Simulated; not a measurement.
**Electric field gradients in ZnBrF**

Method: DFT PBEsol, scalar-relativistic, plane waves, PAW. Plane waves to 420 eV; Γ-centred k mesh 9×9×9; fixed occupations. No spin polarisation.

Relaxed structure:
```xyz
3
Lattice="1.7335 1.0009 5.3431 -1.7335 1.0009 5.3431 0.0000 -2.0017 5.3431" Properties=species:S:1:pos:R:3 pbc="T T T"
Zn    0.0000    0.0000   -0.2275
Br    0.0000    0.0000   11.9953
F     0.0000    0.0000    4.2615
```

This structure is a trial: an element of a database structure was replaced and the cell relaxed, so another structure or a mixture of phases may lie lower. The crystal is built of layers and no dispersion correction was added, so the binding between them is poorly described, and with it their spacing and whatever depends on it.

Give V_zz (10²¹ V/m²) and the asymmetry η at each distinct site.

Results:

```json
{"atom": "Zn (atom 1)", "V_zz": "2.68", "η": "0.00"}
{"atom": "Br (atom 2)", "V_zz": "9.72", "η": "0.00"}
{"atom": "F (atom 3)", "V_zz": "-8.09", "η": "0.00"}
```

Time and hardware: the run behind this (3 atoms in its input, 2 SCF iterations) took 11 s of wall time on one thread (processor not recorded). The program was a development build.
